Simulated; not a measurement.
The calculation used an electronic-structure code, DFT PBE, scalar-relativistic, plane waves, PAW. All cells share a 420 eV cutoff and Γ-centred k meshes spaced about 0.3 Å⁻¹ or finer (0.25 for metals, 2π included). No spin polarisation.

A search over trial structures of Sc₂GaN₃ gave this relaxed cell.

```cif
data_structure
_symmetry_space_group_name_H-M 'Cmc2_1'
_symmetry_Int_Tables_number 36
_cell_length_a 10.8024
_cell_length_b 6.2290
_cell_length_c 4.5872
_cell_angle_alpha 90.000
_cell_angle_beta 90.000
_cell_angle_gamma 90.000
_cell_volume 308.66
loop_
_atom_site_label
_atom_site_type_symbol
_atom_site_symmetry_multiplicity
_atom_site_Wyckoff_symbol
_atom_site_fract_x
_atom_site_fract_y
_atom_site_fract_z
_atom_site_occupancy
Sc1 Sc 8 b 0.83751 0.67393 0.44529 1
Ga1 Ga 4 a 0.00000 0.83445 0.96816 1
N1 N 8 b 0.66065 0.17033 0.93395 1
N2 N 4 a 0.00000 0.14550 0.91436 1
```

Problem. Does it survive phonon and random-displacement tests?

Solution. As far as tested, yes. The phonons on a 1×1×2 q mesh of the computed 12-atom cell show no imaginary mode. After random moves of the atoms it relaxes back. The optical modes at Γ run from 169 to 642 cm⁻¹ without the long-range field that lifts LO modes in polar insulators. Sc has 5 N at 2.09–2.35 Å, 2 Ga at 2.98–3.14 Å and 4 Sc at 3.12–3.16 Å; around Ga lie 4 N at 1.95–2.05 Å, 1 N at 2.54 Å, 4 Sc at 2.98–3.14 Å and 2 Ga at 3.08 Å; around N on a site of symmetry 1 lie 1 Ga at 2.02 Å and 4 Sc at 2.14–2.35 Å; around N on a site of symmetry m lie 2 Ga at 1.95–2.05 Å and 2 Sc at 2.09 Å.

Wall time of the runs, where recorded: PBE cell relaxation (12 atoms), 17 min on one thread; PBE phonon run, 33 min on 3 threads. They ran on Arm Neoverse V1. Launch command of the longer: `dft run input.yaml --threads 3 --pin off --max-ram 7680MiB --backend cpu --events-out ev --progress --plain --runs-dir out`. Each time covers all that its run computed. The hosts were shared with other jobs. The program was a development build.
